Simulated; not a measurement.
An input:

```yaml
crystal:
  lattice:
    - [2.3596178847, 0.0, 0.0]
    - [0.0, 2.3596178847, 0.0]
    - [0.0, 0.0, 2.3596178847]
  atoms:
    - { symbol: Cu, position: [0.0, 0.0, 0.0] }
hamiltonian:
  xc: pbesol
  pseudopotentials:
    kind: paw
    paw:
      Cu: "pseudopotentials/Cu.paw"
basis:
  ecutwfc: 420
  fft_grid_basis: typed
kpoints:
  mp_grid: { grid: [15, 15, 15], shift: [0, 0, 0] }
magnetization:
  spin_polarized: false
scf:
  occupations: { method: fermi_dirac, width: 0.1 }
  lower_state_search: "off"
output:
  stress: true
```

Terminal output

```
Warning: the record states the generating functional pbe (its physics header spells it `PBE`), which answers neither for hamiltonian.xc's functional nor for the pbesol family's — results may be inconsistent (PPs are generated against a specific XC)
Engine: dft, aarch64-unknown-linux-gnu
Pseudopotentials: kind: paw
Pseudopotential: Cu, paw, valence charge 19, recommended cutoff 420 eV (normal) 
Functional definition: PBEsol
  exchange = pbesol_x
  correlation = pbesol_c
Crystal: 1 atoms, lattice volume = 13.138 Å³
Basis set: ecut = 420 eV, 251 PW (Γ)
Bands: 14, of which v1, the nominal top of the filled ones, is band 10 counted from 1 (9 counted from 0)
Symmetry: 48 space group operations
Space group: Pm-3m (ITA 221), of the structure as read, at distance tolerance 2.4e-5 Å
k-points: 120 of 3375
Non-local potential: Cu, projectors of the file, l = 0: 3, l = 1: 2, l = 2: 3, l = 3: 1
PAW form: soft (Blöchl's): semilocal exchange-correlation on the pseudo side does not see the compensation charge
PAW frozen core: Cu, regenerated for the run's functional, and the local potential with it (the file was generated under x = pbe(κ = 0.804, μ = 0.2195149727645171), c = pbe(β = 0.06672455060314922))
PAW one-centre angular grid: Cu, 590 points (default); XC on 64 Gauss nodes
Initial density: superposition of atomic densities (neutral atoms: chi_scale 0, normalization atom), corrected by the library's trained network
Initial wavefunctions: pseudopotential atomic-orbital guess
Functional: x = pbesol(κ = 0.804, μ = 0.12345679012345678), c = pbesol(β = 0.046)
SCF iter   1: F=—  HF=-6588.250941 eV  |F-HF|=—  |Δ(HF+E_count)|=         —  Δρ=1.70e-2  dr2=1.94e-2  ethr=1.77e-3  ⟨swp⟩=5.4  Hψ=8477  notcnv=0
SCF iter   2: F=—  HF=-6588.246491 eV  |F-HF|=—  |Δ(HF+E_count)|=   4.45e-3  Δρ=1.13e-3  dr2=6.87e-5  ethr=1.02e-4  ⟨swp⟩=2.9  Hψ=3693  notcnv=0  defer=21
SCF iter   3: F=—  HF=-6588.246469 eV  |F-HF|=—  |Δ(HF+E_count)|=   2.22e-5  Δρ=8.53e-4  dr2=3.93e-5  ethr=3.62e-7  ⟨swp⟩=2.0  Hψ=2795  notcnv=0  defer=21
SCF iter   4: F=—  HF=-6588.246489 eV  |F-HF|=—  |Δ(HF+E_count)|=   2.02e-5  Δρ=7.54e-5  dr2=2.92e-7  ethr=2.07e-7  ⟨swp⟩=1.0  Hψ=1657  notcnv=0  defer=21
iter 5 did not close the SCF: its close was put off for the readings that it lacked (scf_convergence_deferred on its scf_iter line)
SCF iter   5: F=-6588.246489 eV  HF=-6588.246489 eV  |F-HF|=3.22e-10  |Δ(HF+E_count)|=   1.38e-7  Δρ=3.47e-6  dr2=7.01e-10  ethr=1.53e-9  ⟨swp⟩=1.4  Hψ=1996  notcnv=0  defer=21
SCF iter   6: F=-6588.246489 eV  HF=-6588.246489 eV  |F-HF|=2.73e-12  |Δ(HF+E_count)|=  8.24e-10  Δρ=9.78e-8  dr2=7.55e-13  ethr=3.69e-12  ⟨swp⟩=1.9  Hψ=5157  notcnv=0
SCF 1 converged in 6 iterations: F = -6588.246489 eV  dr2 = 7.55e-13
SCF converged after 6 iterations
Free energy (F): -6588.246489 eV
Harris-Foulkes:  -6588.246489 eV  (|F-HF|=2.73e-12)
Internal energy: -6588.238823 eV  (E = F + TS)
E sigma→0 (E₀):  -6588.242656 eV
Entropy (-TS):   -0.007666 eV (-7.666 meV/atom)
Fermi energy:    14.191296 eV
--- Per-component energies (eV) ---
  E_band       = -399.607330
  E_kinetic    = 300.541155
  E_local      = -4355.352478  (includes V_loc(G=0)·N_el)
  E_nonlocal   = 393.941424
  E_hartree    = 1914.622400
  E_xc         = -88.419723
  E_vxc        = -114.590077  (∫ρ·V_xc dr)
  E_paw        = -1628.474476  (= ΣΔE_a)
  E_vpaw       = -453.392298  (= ΣTr[D̂ρ^β])
  E_aug_tail   = 0.000179  (compensation charges beyond the density's cutoff)
  E_ewald      = -3125.303506
  E_core_change = 0.206202  (= ΣΔE_core)
  E_smearing   = -0.007666  (= −TS)
  E_closure    = 0.000000  (closes the sum)
  Σ components = -6588.246489   (vs F -6588.246489, Δ=0.00e0)
--- Stress (GPa, compression-positive) ---
       -0.051323      -0.000000      -0.000000
        0.000000      -0.051323       0.000000
        0.000000       0.000000      -0.051323
  P = ⅓ Tr σ = -0.0513 GPa (-0.513 kbar)
```

Cost: the PBEsol equation of state behind this took 0.71 s (wall time) on 2 threads (processor not recorded). The program was a development build.
